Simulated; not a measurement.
**Zone-centre phonons of ScBi at 9.9 GPa: input and output**

Method: DFT PBE, scalar-relativistic, plane waves, PAW.

Launched with:
```bash
dft run input.yaml --threads 1 --pin off --max-ram 1228MiB --backend cpu --events-out ev --progress --plain --runs-dir out
```

Input (bare energies are in eV):
```yaml
crystal:
  lattice:
    - [3.5712, 0.0, 0.0]
    - [0.0, 3.5712, 0.0]
    - [0.0, 0.0, 3.5712]
  atoms:
    - { symbol: Sc, position: [0.0, 0.0, 0.0] }
    - { symbol: Bi, position: [0.5, 0.5, 0.5] }
basis:
  ecutwfc: 420
kpoints:
  mp_grid: { grid: [12, 12, 12] }
hamiltonian:
  xc: pbe
scf:
  occupations: { method: fermi_dirac, width: 0.15 }
output:
  eigenvalues: true
phonons:
  method: dfpt
  eigenvectors: true
```

The end of the output:
```
--- Phonons (Γ-DFPT): 2 representative perturbations + reference, on 196 of 1728 k-points (Σ response iterations 6) ---
  k mesh reduced under 8 symmetry operations, with k and −k counted as one. Each operation leaves every solved perturbation unchanged. A smaller set is not used because it would not reduce the number of displacements ...
  ASR residual: 4.179e-3 → 0.000e0 eV/Å²; symmetrization residual: 1.135e-6 eV/Å²
  ASR residual per site (eV/Å²): 4.18e-3 1.34e-5
  Γ frequencies (cm⁻¹): 0.00 0.00 0.00 169.53 169.53 169.53
  non-analytic LO–TO correction: not included (Born effective charges unavailable; polar crystals: no LO–TO splitting at Γ)
```

It took 37 s on 1 thread of Arm Neoverse V2, on a shared host, peak memory 0.78 GiB.

The cell is the ideal cubic caesium chloride prototype; whether it is the stable structure of this composition wasn't checked. In a metal, frequencies and elastic constants depend on the k mesh and the smearing, soft modes and shear constants most. Spin–orbit coupling is left out, which can shift energies with elements as heavy as these.